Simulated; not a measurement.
# YbIr2: Yb on an Ir site + Ir on a Yb site

Computed with a plane-wave PAW code (scalar-relativistic, PAW set soft_2): PBE, no spin polarisation, 420 eV cutoff, k-mesh 3×3×3.

The relaxed host crystal (no gap at this level of theory):

```yaml
crystal:
  lattice:
    - [0.00000, 3.77529, 3.77529]
    - [3.77529, 0.00000, 3.77529]
    - [3.77529, 3.77529, 0.00000]
  atoms:
    - { symbol: Yb, position: [0.75000, 0.75000, 0.75000] }
    - { symbol: Yb, position: [0.50000, 0.50000, 0.50000] }
    - { symbol: Ir, position: [0.12500, 0.12500, 0.12500] }
    - { symbol: Ir, position: [0.62500, 0.12500, 0.12500] }
    - { symbol: Ir, position: [0.12500, 0.62500, 0.12500] }
    - { symbol: Ir, position: [0.12500, 0.12500, 0.62500] }
```

Supercell of 24 atoms, rows of the matrix [[-1,-1,1],[1,-1,-1],[1,-1,1]] times the cell vectors; Yb on an Ir site at (0.125, 0.125, 0.125); Ir on a Yb site at (0.750, -1.250, 0.750) in fractions of the cell above. Atoms are relaxed at the host's cell, from a start shaken by 0.03 Å near the defect.

How does the lattice relax around the defect?

Distances from the Yb atom (Å), by shell of the perfect crystal:

| shell | perfect crystal | relaxed, charge 0 |
| --- | --- | --- |
| 6 Ir | 2.67 | 2.73 (2.72 to 2.74) |
| 6 Yb | 3.13 | 3.28 (3.22 to 3.33) |

```tsv
charge	gap of the cell on the mesh (eV)
0	0.00
```

Formation energy of the neutral defect: 4.29 eV; no atoms are exchanged with the outside, so it hangs on no chemical potential.

Caveats: 4f shell without a U, which puts 4f levels too near the Fermi level; small supercell, so energies and levels can be off by tenths of an eV; one random start near the defect, so other minima are possible.

Wall times, where recorded: PBE single point (24 atoms), 5.7 s; PBE cell relaxation (6 atoms), 9.4 s; PBE relaxation (24 atoms), 4.1 min. They ran on 8 threads of AMD EPYC 7R43 (Zen 3). Launch command: `dft run input.yaml --threads 8 --pin off --max-ram 14336MiB --backend cpu --events-out ev --progress --plain --runs-dir out`. The times give a sense of scale, and aren't a controlled comparison. The machines were shared with other jobs. The program was a development build.
